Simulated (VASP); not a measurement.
Set up this calculation in VASP 6.6.1, as the native input.

* Task: relaxation of cell and atoms
* Functional: PBE
* Potentials or basis: VASP PAW PBE potentials, release 64 (Al, Ga_d, N)
* Cutoff: 520 eV
* k mesh: 5 × 5 × 1
* Occupations: gaussian, width 0.15 eV
* Spin: no spin polarisation
* Further INCAR settings: PREC = Normal; LREAL = Auto; ALGO = Fast; EDIFF = 0.0001; IBRION = 2; EDIFFG = -0.08; NSW = 24; ISIF = 3

The structure of Al2GaN3 lies in POSCAR:

```
Al2GaN3
1.0
    3.2068471900      0.0000000000      0.0000000000
   -1.6034236000      2.7772111300      0.0000000000
    0.0000000000      0.0000000000     15.5219600500
Al Ga N
4 2 6
Direct
    0.6666666700      0.3333333300      0.1666700000
    0.6666666700      0.3333333300      0.8333300000
    0.3333333300      0.6666666700      0.6666700000
    0.3333333300      0.6666666700      0.3333300000
    0.3333333300      0.6666666700      0.0000000000
    0.6666666700      0.3333333300      0.5000000000
    0.3333333300      0.6666666700      0.1270000000
    0.3333333300      0.6666666700      0.7937000000
    0.6666666700      0.3333333300      0.9603000000
    0.6666666700      0.3333333300      0.6270000000
    0.6666666700      0.3333333300      0.2937000000
    0.3333333300      0.6666666700      0.4603000000
```

The cell was built by a generator and needn't be a form met in nature.

The input as run:

INCAR

```
SYSTEM = Al2GaN3
PREC = Normal
ENCUT = 520
EDIFF = 1E-4
ISMEAR = 0
SIGMA = 0.15
LREAL = Auto
LASPH = .True.
NELM = 60
ALGO = Fast
ISIF = 3
LWAVE = .False.
LCHARG = .False.
GGA = PE
IBRION = 2
NSW = 24
EDIFFG = -0.08
KPAR = 2
```

KPOINTS

```
regular mesh
0
Gamma
  5 5 1
  0 0 0
```

Potentials or basis: VASP PAW PBE potentials, release 64 (Al, Ga_d, N).

Run with:

```bash
$ cat potpaw_PBE.64/Al/POTCAR potpaw_PBE.64/Ga_d/POTCAR potpaw_PBE.64/N/POTCAR > POTCAR
$ mpirun -np 2 vasp_std > vasp.out
```

Results of the run:

| Item | Value |
| --- | --- |
| Relaxed volume | 10.99 Å³/atom |
| Relaxed cell | a = 3.156 Å, b = 3.156 Å, c = 15.296 Å, α = 90.00°, β = 90.00°, γ = 120.00° |
| Space group after relaxing (to 0.05 Å) | P6_3mc (No. 186) |
| Energy gained by relaxing | 22.1 meV/atom |
| Ionic steps | 7 |
| Pressure after relaxing | 0.0 GPa |
| Largest force after relaxing | 0.035 eV/Å |
| Band gap on the k mesh | 3.04 eV, direct |

Caveat: the k mesh is coarse (spacing up to 0.45 Å⁻¹), so the values aren't converged; the relaxation stopped at a loose force limit of 0.08 eV/Å, so its end isn't a converged minimum.

It took 63 s on 2 MPI ranks on Intel(R) Xeon(R) Platinum 8259CL CPU @ 2.50GHz (Skylake/Cascade Lake) (shared host), peak memory 0.17 GiB a rank.
